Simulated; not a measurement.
Space group Fd-3m:1 (No. 227). a = 5.470 Å, b = 5.470 Å, c = 5.470 Å, α = 90.00°, β = 90.00°, γ = 90.00°
```tsv
atom	site	symmetry	x	y	z
Si	8b	-43m	0.0000	0.0000	0.5000
```

Equation of state of this Si structure (not necessarily the ground state), with shape and atoms relaxed at each volume where symmetry leaves them free. Computed with DFT PBE, scalar-relativistic, plane waves, PAW.

Plane waves to 420 eV, a k mesh through Γ of 8×8×4 on the computed 4-atom cell and Gaussian smearing (0.02 eV); no spin polarisation.

```tsv
V (Å³/atom)	E − E(largest V) (meV/atom)	P (GPa)	gap on mesh (eV)
18.005	54.30	14.88	0.42
18.619	6.43	10.24	0.48
19.233	-25.00	6.28	0.54
19.847	-42.40	2.89	0.60
20.461	-47.79	0.00	0.65
21.074	-42.95	-2.46	0.69
21.688	-29.40	-4.56	0.74
22.507	0.00	-6.87	0.79
```

Task: Fit a third-order Birch–Murnaghan equation, E = E0 + (9V0B0/16)·[(x − 1)³B0' + (x − 1)²(6 − 4x)] with x = (V0/V)^(2/3), to E(V).

Result: V0 = 20.46 Å³/atom, B0 = 89 GPa, B0' = 4.3.

The cell was reached from a generator's guess, though it ends in a space group that the Crystallography Open Database lists for this formula.

One of the runs behind this, the PBE cell relaxation (4 atoms in its input), took 9.9 s on one thread of Arm Neoverse V1, with a peak memory of 0.36 GiB. Command: `dft run input.yaml --threads 1 --pin off --max-ram 2560MiB --backend cpu --events-out ev --progress --plain --runs-dir out`. The host was shared, and the program was a development build.
